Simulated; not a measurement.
# Settings compared: BaZnPF

Launch command:

```bash
dft run input.yaml --threads 1 --pin off --max-ram 2560MiB --backend cpu --events-out ev --progress --plain --runs-dir out
```

Input:

```yaml
crystal:
  lattice:
    - [4.201343, 0.021165, 0.012163]
    - [0.021165, 4.261079, 0.061508]
    - [0.027676, 0.139956, 9.90355]
  atoms:
    - { symbol: Ba, position: [0.260218, 0.29456, 0.328159] }
    - { symbol: Ba, position: [0.777253, 0.739679, 0.674445] }
    - { symbol: Zn, position: [0.256329, 0.705118, 0.016574] }
    - { symbol: Zn, position: [0.838576, 0.302286, 0.015468] }
    - { symbol: P, position: [0.73078, 0.786545, 0.166403] }
    - { symbol: P, position: [0.17283, 0.296953, 0.873472] }
    - { symbol: F, position: [0.333179, 0.786925, 0.515173] }
    - { symbol: F, position: [0.763843, 0.27812, 0.526542] }
kpoints:
  mp_grid: { grid: [4, 4, 2], shift: [0.5, 0.0, 0.5] }
magnetization:
  spin_polarized: false
scf:
  occupations: { method: fermi_dirac, width: 0.0554 }
hamiltonian:
  pseudopotentials: { kind: paw }
  xc: pbe
total_charge: 2
basis:
  ecutwfc: 420
output:
  forces: true
  stress: true
  eigenvalues: true
```

Origin of the cell: a strained cell with displaced atoms, so it need not be a known compound.

Output of this run (shortened):

```
Pseudopotentials: kind: paw
Pseudopotential: Ba, paw, valence charge 10, recommended cutoff 420 eV (normal), Ba.paw
Pseudopotential: Zn, paw, valence charge 12, recommended cutoff 420 eV (normal), Zn.paw
Pseudopotential: P, paw, valence charge 5, recommended cutoff 420 eV (normal), P.paw
Pseudopotential: F, paw, valence charge 7, recommended cutoff 420 eV (normal), F.paw
Functional definition: PBE
  exchange = pbe_x(kappa = kappa, mu = beta*pi^2/3)
  correlation = pbe_c(beta = beta)
Crystal: 8 atoms, lattice volume = 177.254 Å³
Basis set: ecut = 420 eV, 3449 PW (Γ), exchange–correlation on 60×60×144 points (8 copies of the dense FFT grid, shifted against one another)
Bands: 41, of which v1, the nominal top of the filled ones, is band 33 counted from 1 (32 counted from 0)
Symmetry: 1 space group operations
[… 10 lines left out …]
Initial density: superposition of atomic densities (neutral atoms scaled as one to the charged cell's electrons: chi_scale 0, normalization atom), corrected by the library's trained network
Functional: x = pbe(κ = 0.804, μ = 0.219515), c = pbe(β = 0.066725)
SCF iter   1: F=—  HF=-21692.381399 eV  Δρ=1.01e-1  dr2=1.84e1  defer=22
SCF iter   2: F=—  HF=-21699.777614 eV  Δρ=2.34e-1  dr2=1.18e2  defer=36  recentre
SCF iter   3: F=—  HF=-21687.490169 eV  Δρ=4.79e-2  dr2=4.57e0  defer=9
SCF iter   4: F=—  HF=-21686.433047 eV  Δρ=1.76e-2  dr2=1.32e0  defer=40
SCF iter   5: F=—  HF=-21686.225692 eV  Δρ=1.07e-2  dr2=5.76e-1  defer=40
[… 5 lines left out …]
SCF iter  11: F=—  HF=-21686.058606 eV  Δρ=7.51e-5  dr2=2.33e-5  defer=40
SCF iter  12: F=—  HF=-21686.058607 eV  Δρ=5.21e-5  dr2=1.35e-5  defer=40
SCF iter  13: F=—  HF=-21686.058605 eV  Δρ=2.78e-5  dr2=3.61e-6  defer=40
SCF iter  14: F=—  HF=-21686.058605 eV  Δρ=1.10e-5  dr2=6.98e-7  defer=40
SCF iter  15: F=-21686.058605 eV  HF=-21686.058605 eV  Δρ=5.14e-6  dr2=6.98e-8
SCF 1 converged in 15 iterations: F = -21686.058605 eV  dr2 = 6.98e-8
SCF converged after 15 iterations
Free energy (F): -21686.058605 eV
Harris-Foulkes:  -21686.058605 eV  (|F-HF|=6.03e-8)
Internal energy: -21686.008585 eV  (E = F + TS)
E sigma→0 (E₀):  -21686.033595 eV
Entropy (-TS):   -0.050020 eV (-6.252 meV/atom)
Fermi energy:    5.649742 eV
--- Per-component energies (eV) ---
  E_band       = -119.286201
  E_kinetic    = 1127.518598
  E_local      = -6312.489970  (includes V_loc(G=0)·N_el)
  E_nonlocal   = 1543.897259
  E_hartree    = 2599.683528
  E_xc         = -877.377012
  E_vxc        = -680.537654  (∫ρ·V_xc dr)
  E_paw        = -15637.032679  (= ΣΔE_a)
  E_vpaw       = -997.045007  (= ΣTr[D̂ρ^β])
  E_aug_tail   = 0.003391  (compensation charges beyond the density's cutoff)
  E_ewald      = -4130.211700
  E_smearing   = -0.050020  (= −TS)
  E_deformation_potential = 28.677251  (in the stress; not in F)
  Σ components = -21686.058605   (vs F -21686.058605, Δ=0.00e0)
--- Forces (eV/Å), atoms counted from 1 ---
  atom   1  Ba     0.062728    -0.342704     3.212833
  atom   2  Ba    -0.121420     0.680038    -1.889190
  atom   3  Zn     0.764123     1.507369     0.503908
  atom   4  Zn    -4.373221    -0.696557     3.552395
  atom   5  P      0.095140     0.186866    -1.700948
  atom   6  P      3.992547    -1.058151    -2.633482
  atom   7  F     -0.787631    -0.088393    -0.580925
  atom   8  F      0.367729    -0.188488    -0.464858
  max |Σ_I F_I| component: 2.68e-4 eV/Å
--- Stress (GPa, compression-positive) ---
       10.499667       0.207805      -3.897523
        0.207805       5.605739       0.376381
       -3.897523       0.376381       6.961206
  P = ⅓ Tr σ = 7.6889 GPa (76.889 kbar)
```

The same input was run again with these changes:

1. `basis.ecutrho_ratio` default → 4; `kpoints.mp_grid.grid` [4, 4, 2] → [3, 3, 1]
2. `hamiltonian.xc` pbe → r2scan
3. `kpoints.mp_grid.grid` [4, 4, 2] → [2, 2, 1]
4. `scf.lower_state_search` default → standard; `basis.ecutrho_ratio` default → 6

```tsv
run	end	SCF iterations	P (GPa)	max force component (eV/Å)	moment (μB)	ΔE(σ→0) (meV/atom)
base	converged	15	–	4.373	–	0
1	converged	16	–	4.274	–	7.12
2	converged	14	–	4.282	–	–
3	converged	14	–	4.335	–	-11.69
4	converged	15	–	4.373	–	0.00
```

Energies are compared only where functional, datasets, charge and starting cell are the same.

Not properties of the system: run 1 (too coarse or loose: `kpoints.mp_grid.grid` = [3, 3, 1]), run 3 (too coarse or loose: `kpoints.mp_grid.grid` = [2, 2, 1]).

Caveats of the base run: charged cell with a uniform background, whose pressure depends on convention; no spin, though holes on the anions or broken bonds may carry moments; the k mesh is coarse if the cell is a metal.

Run 2: the cutoff lies below the datasets' advice.

The base run ran for 45 s on 1 thread of Arm Neoverse N1 (shared host), peak memory 0.49 GiB, from the program's own first density.
